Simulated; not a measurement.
All numbers below come from DFT PBE, scalar-relativistic, plane waves, PAW. All cells share a 420 eV cutoff and Γ-centred k meshes spaced at most about 0.3 Å⁻¹ (about 0.25 or finer for metals, 2π included). No spin polarisation.

Temperature and zero-point effects are left out.

Compare these two cells of SiSnTeSe3, each relaxed at this level.

A.

```yaml
crystal:
  lattice:
    - [4.00492, 0.00000, 0.00000]
    - [0.00000, 4.00492, 0.00000]
    - [0.00000, 0.00000, 10.98706]
  atoms:
    - { symbol: Si, position: [0.50000, 0.50000, 0.50000] }
    - { symbol: Sn, position: [0.00000, 0.00000, 0.50000] }
    - { symbol: Te, position: [0.50000, 0.50000, 0.00000] }
    - { symbol: Se, position: [0.50000, 0.50000, 0.29288] }
    - { symbol: Se, position: [0.50000, 0.50000, 0.70712] }
    - { symbol: Se, position: [0.00000, 0.00000, 0.00000] }
```

B.

```yaml
crystal:
  lattice:
    - [5.54642, 0.00000, 0.00000]
    - [0.00000, 5.54642, 0.00000]
    - [0.00000, 0.00000, 5.85545]
  atoms:
    - { symbol: Si, position: [0.00000, 0.00000, 0.00000] }
    - { symbol: Sn, position: [0.50000, 0.50000, 0.00000] }
    - { symbol: Te, position: [0.50000, 0.50000, 0.50000] }
    - { symbol: Se, position: [0.00000, 0.50000, 0.50000] }
    - { symbol: Se, position: [0.50000, 0.00000, 0.50000] }
    - { symbol: Se, position: [0.00000, 0.00000, 0.50000] }
```

Question: Which is lower in energy, and by how much?

Answer: A is lower, by 0.35 eV/atom. A has space group P4/mmm (No. 123), 29.4 Å³/atom and no gap on its mesh; B has space group P4/mmm (No. 123), 30.0 Å³/atom and no gap. The shortest distance is 2.28 Å (Si–Se) in A and 2.77 Å (Te–Se and Se–Se) in B. Even the lower one lies +0.22 eV/atom against the reference forms of the elements (uncorrected), so neither is stable at this level. In A, Si has 2 Se at 2.28 Å and 4 Sn at 2.83 Å; Sn has 4 Si at 2.83 Å; around Te lie 4 Se at 2.83 Å and 2 Se at 3.22 Å; Se on a site of symmetry 4mm is surrounded by 1 Si at 2.28 Å and 1 Te at 3.22 Å; 1 more site not described. In B, around Si lie 2 Se at 2.93 Å; Sn is surrounded by 2 Te at 2.93 Å; around Te lie 4 Se at 2.77 Å and 2 Sn at 2.93 Å; around Se on a site of symmetry mmm lie 2 Se at 2.77 Å and 2 Te at 2.77 Å; 1 more site not described. Both come from invented guesses. The lowest form computed isn't among them: it has space group P3m1 (No. 156), 27.2 Å³/atom and lies 47 meV/atom below the best shown.

These runs have no spin–orbit coupling, which can matter for Te. The zero gap of P4/mmm at 29.4 Å³/atom may come from the functional, which often closes small gaps. Cells relaxed within their symmetry can be saddle points. Some candidate types were left out of the draw beforehand, so a known form may be missing.
